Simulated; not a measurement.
## Charge transition levels of Ta started on a Sr site in rocksalt SrO

Supercell of 64 atoms (a = 10.245 Å, b = 10.245 Å, c = 10.245 Å, α = 90.00°, β = 90.00°, γ = 90.00°), the single k point (¼, ¼, ¼) without its symmetry partners, the program with PAW and plane waves, without spin–orbit coupling. Each charge state was relaxed with PBEsol; other functionals are single points on PBEsol atoms; where several starts ran, each row takes the lowest. The valence top and gap of the host come from its small cell on a dense mesh, with the band extrema sought between the mesh points, lined up by the mean potential. Energies hold the monopole and alignment terms (assumed dielectric constant 14.5) and put the Fermi level at the host's valence top.

PBEsol (host gap 3.20 eV):

| charge | energy less that of q = +3 (eV) | moment (μB) | nearest atoms to the placed atom or the middle of the vacant sites (Å) |
| --- | --- | --- | --- |
| +3 | 0.000 | 0 (no spin) | O 2.05, O 2.05, O 2.05, O 2.05, O 2.05, O 2.05 |
| +2* | 3.003 | 1.0 | O 2.04, O 2.04, O 2.09, O 2.10, O 2.10, O 2.10 |
| +1* | 6.064 | 2.0 | O 2.10, O 2.10, O 2.10, O 2.10, O 2.12, O 2.12 |
| 0* | 9.197 | 3.0 | O 2.15, O 2.15, O 2.15, O 2.16, O 2.16, O 2.16 |
| −1* | 12.593 | 2.0 | O 2.17, O 2.17, O 2.18, O 2.18, O 2.20, O 2.20 |

(1) Where do the PBEsol transition levels lie? A level (q/q′) is [E(q′) − E(q)]/(q − q′).

HSE06 (host gap 4.79 eV):

```
charge  energy less that of q = +3 (eV)  moment (μB)  nearest atoms to the placed atom or the middle of the vacant sites (Å)
    +3                            0.000  0 (no spin)                          O 2.05, O 2.05, O 2.05, O 2.05, O 2.05, O 2.05
    +2                            4.221          1.0                          O 2.04, O 2.04, O 2.09, O 2.10, O 2.10, O 2.10
```

(2) Where do the HSE06 transition levels lie? A level (q/q′) is [E(q′) − E(q)]/(q − q′).

(3) By HSE06 the formation energies against the elements at the valence top are -8.02 eV (q = +3), -3.80 eV (q = +2). Which of these states is stable with the Fermi level 3.59 eV above the valence top?

* the charge sits partly or wholly in a band of the host, so this cell can't place a level with this state, and a match or miss with it says little.

A level within a few tenths of an eV of an edge may be shallow, or near the edge only because that functional's gap is too small. A cell of this size at one k point can't place a shallow carrier.

Semilocal functionals tend to spread a hole or an electron that a hybrid traps, and a hybrid on PBEsol atoms lacks the distortion that traps it.

The alignment term reaches 0.36 eV here, and the levels are uncertain by a good part of that.

By PBEsol the host's top filled band at this k point lies 0.20 eV below the valence top and its lowest empty band 0.50 eV above the conduction edge. A charge in those bands shifts the levels by as much, and the point-charge term doesn't apply to it.

A level outside the gap means that one of its two charge states isn't stable for a Fermi level in the gap, in this cell.

Results:

(1) Among the charges computed, from the valence top: (+3/+2) at 3.00 eV (with a starred state); (+2/+1) at 3.06 eV (with a starred state); (+1/0) at 3.13 eV (with a starred state); (0/−1) at 3.40 eV (with a starred state), above the gap.

(2) Among the charges computed, from the valence top: (+3/+2) at 4.22 eV.

(3) E(q) + q·E_F gives 2.75 eV (q = +3), 3.38 eV (q = +2), so q = +3 (charges beyond the list could lie lower).

In HSE06 the (+3/+2) level at 4.22 eV lies high in the 4.79 eV gap, so of the two charges computed, +3 is favoured over most of the gap and +2 only towards the conduction edge. This follows from valence: Ta in place of Sr²⁺ can give up three electrons beyond the two that Sr supplies, leaving Ta⁵⁺ with an empty 5d shell. The short Ta–O distances of 2.05 Å in this state fit a small, highly charged cation that draws in the surrounding oxide ions. The moment of 1.0 μB at +2 suggests a d¹ ion, with the electron probably in a Ta 5d orbital of π-antibonding character towards O 2p, below the Sr-derived conduction states.

Ta is thus a donor, but its first captured electron appears to be bound rather than free. The negative formation energies at the valence top suggest that Ta would counteract p-type doping under the chosen reservoirs. They don't establish solubility in an oxidising environment, where competing tantalum oxides or strontium tantalates would limit incorporation.

Wall times: PBEsol single point (6 runs), 0.3 to 30 s each on 7 to 8 threads, plus one NVIDIA GB300 GPU for 3 of the runs; PBEsol relaxation (5 runs, 64 atoms), 5.8 to 22 s each on one NVIDIA GB200 or GB300 GPU, with 8 threads; HSE06 single point (8 runs), 3.9 s to 7.2 min each on 7 to 8 threads, plus one NVIDIA GB200 or GB300 GPU for 5 of the runs. They ran on 7 to 8 threads of Arm Neoverse V2 (where recorded), plus one NVIDIA GB200 or GB300 GPU for 13 of the runs. The times give a sense of scale, and aren't a controlled comparison. Some machines were shared, so the times are rough. The program was a development build.
